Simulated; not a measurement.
An input:

```yaml
crystal:
  lattice:
    - [2.3266347581, 0.0, 0.0]
    - [0.0, 2.3266347581, 0.0]
    - [0.0, 0.0, 2.3266347581]
  atoms:
    - { symbol: Co, position: [0.0, 0.0, 0.0], spin: 1.933 }
hamiltonian:
  xc: revpbe
  pseudopotentials:
    kind: paw
    paw:
      Co: "pseudopotentials/Co.paw"
basis:
  ecutwfc: 420
  fft_grid_basis: typed
kpoints:
  mp_grid: { grid: [15, 15, 15], shift: [0, 0, 0] }
magnetization:
  spin_polarized: true
scf:
  occupations: { method: fermi_dirac, width: 0.05 }
  lower_state_search: "off"
output:
  stress: true
```

and its output:

```
Engine: dft, aarch64-unknown-linux-gnu
Pseudopotentials: kind: paw
Pseudopotential: Co, paw, valence charge 17, recommended cutoff 420 eV (normal) 
Functional definition: revPBE
  parameter kappa = 1.245
  parameter beta = 0.06672455060314922
  exchange = pbe_x(kappa = kappa, mu = beta*pi^2/3)
  correlation = pbe_c(beta = beta)
Crystal: 1 atoms, lattice volume = 12.595 Å³
Basis set: ecut = 420 eV, 251 PW (Γ)
Bands: 14, of which v1, the nominal top of the filled ones, is band 9 counted from 1 (8 counted from 0)
Symmetry: 48 space group operations
Space group: Pm-3m (ITA 221), of the structure as read, at distance tolerance 2.3e-5 Å
Magnetic group: BNS 221.92 (UNI 1594), of the structure as read, at distance tolerance 2.3e-5 Å
k-points: 120 of 3375
Non-local potential: Co, projectors of the file, l = 0: 3, l = 1: 2, l = 2: 3, l = 3: 1
PAW form: soft (Blöchl's): semilocal exchange-correlation on the pseudo side does not see the compensation charge
PAW frozen core: Co, regenerated for the run's functional, and the local potential with it (the file was generated under x = pbe(κ = 0.804, μ = 0.2195149727645171), c = pbe(β = 0.06672455060314922))
PAW one-centre angular grid: Co, 590 points (default); XC on 64 Gauss nodes
Initial density: superposition of atomic densities (chi_scale 0.1, normalization cell)
Starting moments: Σ|m| = 1.933 μB on 1 of 1 site
Initial wavefunctions: pseudopotential atomic-orbital guess
Functional: x = revpbe(κ = 1.245, μ = 0.2195149727645171), c = pbe(β = 0.06672455060314922)
iter 1 solved again at ethr=5.69e-4 eV; its pass at ethr=3.10e-3 eV (dr2=9.67e-2 eV) is discarded
SCF iter   1: F=—  HF=-5128.765083 eV  |F-HF|=—  |Δ(HF+E_count)|=         —  Δρ=3.90e-2 (↑3.90e-2 ↓2.81e-2)  dr2=9.68e-2  dr2_m=1.03e-1  M=1.812 μB ∫|m|=1.821 μB  β_m=1.00  ethr=5.69e-4  ⟨swp⟩=1.0  Hψ=22123  notcnv=0
SCF iter   2: F=—  HF=-5128.796705 eV  |F-HF|=—  |Δ(HF+E_count)|=   3.16e-2  Δρ=1.33e-2 (↑1.00e-2 ↓1.33e-2)  dr2=1.81e-2  dr2_m=6.33e-3  M=1.797 μB ∫|m|=1.848 μB  β_m=1.00  ethr=5.69e-4  ⟨swp⟩=2.7  Hψ=5838  notcnv=0
SCF iter   3: F=—  HF=-5128.821905 eV  |F-HF|=—  |Δ(HF+E_count)|=   2.52e-2  Δρ=7.68e-3 (↑6.65e-3 ↓7.68e-3)  dr2=7.94e-3  dr2_m=1.26e-3  M=1.804 μB ∫|m|=1.871 μB  β_m=1.00  ethr=1.06e-4  ⟨swp⟩=2.0  Hψ=5022  notcnv=0  defer=14
SCF iter   4: F=—  HF=-5128.842276 eV  |F-HF|=—  |Δ(HF+E_count)|=   2.04e-2  Δρ=3.26e-3 (↑3.26e-3 ↓1.15e-3)  dr2=3.07e-4  dr2_m=5.07e-4  M=1.813 μB ∫|m|=1.886 μB  β_m=1.00  ethr=4.67e-5  ⟨swp⟩=2.3  Hψ=6524  notcnv=0  defer=17
SCF iter   5: F=—  HF=-5128.855974 eV  |F-HF|=—  |Δ(HF+E_count)|=   1.37e-2  Δρ=1.99e-3 (↑1.99e-3 ↓1.69e-3)  dr2=2.48e-5  dr2_m=3.62e-4  M=1.823 μB ∫|m|=1.899 μB  β_m=1.00  ethr=1.81e-6  ⟨swp⟩=2.3  Hψ=5177  notcnv=0  defer=17
SCF iter   6: F=—  HF=-5128.863922 eV  |F-HF|=—  |Δ(HF+E_count)|=   7.95e-3  Δρ=1.69e-3 (↑1.69e-3 ↓1.61e-3)  dr2=5.01e-5  dr2_m=2.38e-4  M=1.831 μB ∫|m|=1.910 μB  β_m=1.00  ethr=1.46e-7  ⟨swp⟩=2.0  Hψ=5632  notcnv=0  defer=17
SCF iter   7: F=—  HF=-5128.868618 eV  |F-HF|=—  |Δ(HF+E_count)|=   4.70e-3  Δρ=2.03e-3 (↑1.02e-3 ↓2.03e-3)  dr2=1.70e-4  dr2_m=1.79e-4  M=1.839 μB ∫|m|=1.919 μB  β_m=0.30  ethr=1.46e-7  ⟨swp⟩=2.0  Hψ=5828  notcnv=0  defer=17
Mixer restart at iter 7: flushing history
spin-set hold released at iteration 7 (site moments contracting): the magnetisation degrees of freedom join the quasi-Newton model from the next iteration; the mixer history was flushed
SCF iter   8: F=—  HF=-5128.871885 eV  |F-HF|=—  |Δ(HF+E_count)|=   3.27e-3  Δρ=2.01e-3 (↑1.88e-3 ↓2.01e-3)  dr2=4.79e-5  dr2_m=3.64e-4  M=1.844 μB ∫|m|=1.925 μB  β_m=0.64  ethr=1.46e-7  ⟨swp⟩=2.0  Hψ=5523  notcnv=0  defer=17
SCF iter   9: F=—  HF=-5128.876351 eV  |F-HF|=—  |Δ(HF+E_count)|=   4.47e-3  Δρ=5.38e-3 (↑1.55e-3 ↓5.38e-3)  dr2=3.22e-3  dr2_m=4.90e-4  M=1.867 μB ∫|m|=1.950 μB  β_m=0.57  ethr=1.46e-7  ⟨swp⟩=2.9  Hψ=7052  notcnv=0  defer=19
SCF iter  10: F=—  HF=-5128.875778 eV  |F-HF|=—  |Δ(HF+E_count)|=   5.73e-4  Δρ=2.77e-3 (↑2.77e-3 ↓4.68e-4)  dr2=4.26e-4  dr2_m=2.71e-4  M=1.868 μB ∫|m|=1.952 μB  β_m=0.65  ethr=1.46e-7  ⟨swp⟩=3.1  Hψ=7682  notcnv=0  defer=34
SCF iter  11: F=—  HF=-5128.875800 eV  |F-HF|=—  |Δ(HF+E_count)|=   2.22e-5  Δρ=9.38e-4 (↑9.38e-4 ↓1.15e-4)  dr2=5.22e-5  dr2_m=2.94e-5  M=1.871 μB ∫|m|=1.956 μB  β_m=0.83  ethr=1.46e-7  ⟨swp⟩=2.0  Hψ=5355  notcnv=0  defer=34
SCF iter  12: F=—  HF=-5128.875800 eV  |F-HF|=—  |Δ(HF+E_count)|=   6.12e-7  Δρ=1.49e-4 (↑1.49e-4 ↓3.65e-5)  dr2=2.17e-6  dr2_m=4.47e-7  M=1.873 μB ∫|m|=1.958 μB  β_m=0.91  ethr=1.46e-7  ⟨swp⟩=2.1  Hψ=4674  notcnv=0  defer=34
SCF iter  13: F=-5128.875799 eV  HF=-5128.875799 eV  |F-HF|=2.48e-9  |Δ(HF+E_count)|=   1.71e-7  Δρ=8.91e-6 (↑8.47e-6 ↓8.91e-6)  dr2=8.03e-11  dr2_m=8.67e-9  M=1.873 μB ∫|m|=1.958 μB  ethr=5.88e-10  ⟨swp⟩=3.1  Hψ=11948  notcnv=0
SCF 1 converged in 13 iterations: F = -5128.875799 eV  dr2 = 8.03e-11
SCF converged after 13 iterations
Magnetization: 1.8731 μB (9.4365 up, 7.5635 down)
Absolute magnetization: 1.9582 μB (∫|ρ↑−ρ↓|, with the PAW one-centre terms)
Spin contamination: 0.0240 ħ² per cell (⟨S²⟩ above its minimum at these occupations)
Per-site moments (μB) at R_I (Å): [(1.8937667433452536, 0.9597368377162501)]
Free energy (F): -5128.875799 eV
Harris-Foulkes:  -5128.875799 eV  (|F-HF|=2.48e-9)
Internal energy: -5128.862703 eV  (E = F + TS)
E sigma→0 (E₀):  -5128.869251 eV
Entropy (-TS):   -0.013097 eV (-13.097 meV/atom)
Fermi energy:    15.964619 eV
--- Per-component energies (eV) ---
  E_band       = -293.615512
  E_kinetic    = 452.952305
  E_local      = -3137.356412  (includes V_loc(G=0)·N_el)
  E_nonlocal   = 457.401579
  E_hartree    = 1315.208023
  E_xc         = -158.056271
  E_vxc        = -203.638529  (∫ρ·V_xc dr)
  E_paw        = -1521.536000  (= ΣΔE_a)
  E_vpaw       = -493.390398  (= ΣTr[D̂ρ^β])
  E_aug_tail   = 0.000098  (compensation charges beyond the density's cutoff)
  E_ewald      = -2537.443071
  E_core_change = -0.032954  (= ΣΔE_core)
  E_smearing   = -0.013097  (= −TS)
  E_closure    = 0.000000  (closes the sum)
  Σ components = -5128.875799   (vs F -5128.875799, Δ=0.00e0)
--- Stress (GPa, compression-positive) ---
        6.129413       0.000000       0.000000
        0.000000       6.129413       0.000000
        0.000000       0.000000       6.129413
  P = ⅓ Tr σ = 6.1294 GPa (61.294 kbar)
```

The revPBE equation of state behind this needed 2.2 s of wall time on 2 threads of Arm Neoverse V1. The host was shared, so the time is rough. The program was a development build.
